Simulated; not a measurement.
Input

```yaml
crystal:
  lattice:
    - [2.9032772313, 0.0, 0.0]
    - [-1.4516386156, 2.5143118366, 0.0]
    - [0.0, 0.0, 4.8721619304]
  atoms:
    - { symbol: Au, position: [0.3333333333, 0.6666666667, 0.25] }
    - { symbol: Au, position: [0.6666666667, 0.3333333333, 0.75] }
hamiltonian:
  xc: rpbe
  pseudopotentials:
    kind: paw
    paw:
      Au: "pseudopotentials/Au.paw"
basis:
  ecutwfc: 420
  fft_grid_basis: typed
kpoints:
  mp_grid: { grid: [14, 14, 7], shift: [0, 0, 0] }
magnetization:
  spin_polarized: false
scf:
  occupations: { method: fermi_dirac, width: 0.1 }
  lower_state_search: "off"
output:
  stress: true
```

and its output:

```
Engine: dft, x86_64-unknown-linux-gnu
Pseudopotentials: kind: paw
Pseudopotential: Au, paw, valence charge 19, recommended cutoff 420 eV (normal) 
Functional definition: RPBE
  parameter kappa = 0.804
  parameter beta = 0.06672455060314922
  exchange = rpbe_x(kappa = kappa, mu = beta*pi^2/3)
  correlation = pbe_c(beta = beta)
Crystal: 2 atoms, lattice volume = 35.566 Å³
Basis set: ecut = 420 eV, 701 PW (Γ)
Bands: 23, of which v1, the nominal top of the filled ones, is band 19 counted from 1 (18 counted from 0)
Symmetry: 24 space group operations
Space group: P63/mmc (ITA 194), of the structure as read, at distance tolerance 3.3e-5 Å
k-points: 96 of 1372
Non-local potential: Au, projectors of the file, l = 0: 3, l = 1: 2, l = 2: 2, l = 3: 1
PAW form: soft (Blöchl's): semilocal exchange-correlation on the pseudo side does not see the compensation charge
PAW frozen core: Au, regenerated for the run's functional, and the local potential with it (the file was generated under x = pbe(κ = 0.804, μ = 0.2195149727645171), c = pbe(β = 0.06672455060314922))
PAW one-centre angular grid: Au, 590 points (default); XC on 64 Gauss nodes
Initial density: superposition of atomic densities (neutral atoms: chi_scale 0, normalization atom), corrected by the library's trained network
Initial wavefunctions: pseudopotential atomic-orbital guess
Functional: x = rpbe, c = pbe(β = 0.06672455060314922)
SCF iter   1: F=—  HF=-26326.922492 eV  |F-HF|=—  |Δ(HF+E_count)|=         —  Δρ=4.23e-3  dr2=5.43e-3  ethr=1.77e-3  ⟨swp⟩=4.5  Hψ=8228  notcnv=0
SCF iter   2: F=—  HF=-26326.922844 eV  |F-HF|=—  |Δ(HF+E_count)|=   3.52e-4  Δρ=1.89e-3  dr2=9.04e-4  ethr=1.43e-5  ⟨swp⟩=2.6  Hψ=4056  notcnv=0
SCF iter   3: F=—  HF=-26326.922980 eV  |F-HF|=—  |Δ(HF+E_count)|=   1.36e-4  Δρ=4.60e-4  dr2=2.73e-5  ethr=2.38e-6  ⟨swp⟩=2.0  Hψ=3176  notcnv=0
SCF iter   4: F=—  HF=-26326.923021 eV  |F-HF|=—  |Δ(HF+E_count)|=   4.10e-5  Δρ=5.97e-5  dr2=6.45e-7  ethr=7.18e-8  ⟨swp⟩=2.0  Hψ=3973  notcnv=0
iter 5 did not close the SCF: its close was put off for the readings that it lacked (scf_convergence_deferred on its scf_iter line)
SCF iter   5: F=-26326.923021 eV  HF=-26326.923021 eV  |F-HF|=1.45e-8  |Δ(HF+E_count)|=   3.66e-7  Δρ=1.32e-5  dr2=6.69e-8  ethr=1.70e-9  ⟨swp⟩=2.0  Hψ=3266  notcnv=0
SCF iter   6: F=-26326.923021 eV  HF=-26326.923021 eV  |F-HF|=2.23e-9  |Δ(HF+E_count)|=   1.53e-9  Δρ=3.53e-6  dr2=3.79e-9  ethr=1.76e-10  ⟨swp⟩=2.0  Hψ=7374  notcnv=0
SCF 1 converged in 6 iterations: F = -26326.923021 eV  dr2 = 3.79e-9
SCF converged after 6 iterations
Free energy (F): -26326.923021 eV
Harris-Foulkes:  -26326.923021 eV  (|F-HF|=2.23e-9)
Internal energy: -26326.894627 eV  (E = F + TS)
E sigma→0 (E₀):  -26326.908824 eV
Entropy (-TS):   -0.028394 eV (-14.197 meV/atom)
Fermi energy:    19.606464 eV
--- Per-component energies (eV) ---
  E_band       = -446.234881
  E_kinetic    = 1209.231802
  E_local      = -3537.285668  (includes V_loc(G=0)·N_el)
  E_nonlocal   = 147.483686
  E_hartree    = 1503.086313
  E_xc         = -456.166403
  E_vxc        = -549.810407  (∫ρ·V_xc dr)
  E_paw        = -19441.753660  (= ΣΔE_a)
  E_vpaw       = -722.030198  (= ΣTr[D̂ρ^β])
  E_aug_tail   = 0.002928  (compensation charges beyond the density's cutoff)
  E_ewald      = -5751.399215
  E_core_change = -0.094409  (= ΣΔE_core)
  E_smearing   = -0.028394  (= −TS)
  E_closure    = -0.000000  (closes the sum)
  Σ components = -26326.923021   (vs F -26326.923021, Δ=0.00e0)
--- Stress (GPa, compression-positive) ---
        5.991662      -0.000000       0.000000
       -0.000000       5.991662       0.000000
        0.000000       0.000000       5.413245
  P = ⅓ Tr σ = 5.7989 GPa (57.989 kbar)
```

Launched by

```sh
dft run input.yaml --threads 2 --pin off --max-ram 5120MiB --backend cpu --events-out ev --progress --plain --runs-dir out
```

On 2 threads of Intel(R) Xeon(R) Platinum 8259CL CPU @ 2.50GHz (Skylake/Cascade Lake) (shared host) this took about 2 s of wall time and 3.5 s of CPU time.
